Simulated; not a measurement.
## Mg5O polymorphs, one row open

The calculation used an electronic-structure code, DFT PBE, scalar-relativistic, plane waves, PAW. All cells share a 420 eV cutoff and Γ-centred k meshes spaced about 0.3 Å⁻¹ or finer (0.25 for metals, 2π included). No spin polarisation.

These are static total energies at zero pressure. Rows are sorted by volume; energies count from the lowest form computed. Coordination counts Mg atoms around O (those within 1.25 times the shortest such distance or 1.15 times the sum of covalent radii).

| row | form | source | atoms | coordination | V (Å³/atom) | gap on mesh (eV) | ΔE (meV/atom) |
| --- | --- | --- | --- | --- | --- | --- | --- |
| 1 | P-3m1 | invented | 12 | O 6 | 18.2 | 0 | 0 |
| 2 | I4/mmm | invented | 6 | O 6 | 18.3 | 0 | 108 |
| 3 | P6_3/mmc | invented | 12 | O 6 | 18.3 | 0 | ? |
| 4 | P-3m1 | invented | 6 | O 6 | 18.3 | 0 | 48 |
| 5 | P3m1 | invented | 6 | O 4 | 20.0 | 0 | 46 |

The cell of row 3:

Space group P6_3/mmc (No. 194). a = 3.148 Å, b = 3.148 Å, c = 25.587 Å, α = 90.00°, β = 90.00°, γ = 120.00°
```json
{"atom": "Mg", "site": "4f", "symmetry": "3m.", "x": "0.3333", "y": "0.6667", "z": "0.4518"}
{"atom": "Mg", "site": "4f", "symmetry": "3m.", "x": "0.3333", "y": "0.6667", "z": "0.6493"}
{"atom": "Mg", "site": "2c", "symmetry": "-6m2", "x": "0.6667", "y": "0.3333", "z": "0.7500"}
{"atom": "O", "site": "2a", "symmetry": "-3m.", "x": "0.0000", "y": "0.0000", "z": "0.5000"}
```

Question: How far above the lowest form does the open row lie?

Answer: 44 meV/atom, which puts it above row 1 and level, within the accuracy, with row 5. Counting Mg atoms around O, row 3 and the lowest form (row 1) both have O 6.

An observed structure of this formula, if there is one, may be missing.

For metals, differences of a few meV/atom aren't resolved. Cells relaxed within their symmetry can be saddle points. Some structure types and database cells were kept out of the candidates from the start, so a known form may be missing.

Wall time of the runs, where recorded: PBE cell relaxation (10 runs, 6 to 12 atoms), 8 s to 2.3 min each on one thread; PBE phonon run, 31 min on 3 threads. They ran on Intel Xeon 6975P-C (Granite Rapids). Launch command of the longest: `dft run input.yaml --threads 3 --pin off --max-ram 7680MiB --backend cpu --events-out ev --progress --plain --runs-dir out`. The times give a sense of scale, and aren't a controlled comparison. The hosts were shared, so the times are rough. The program was a development build.
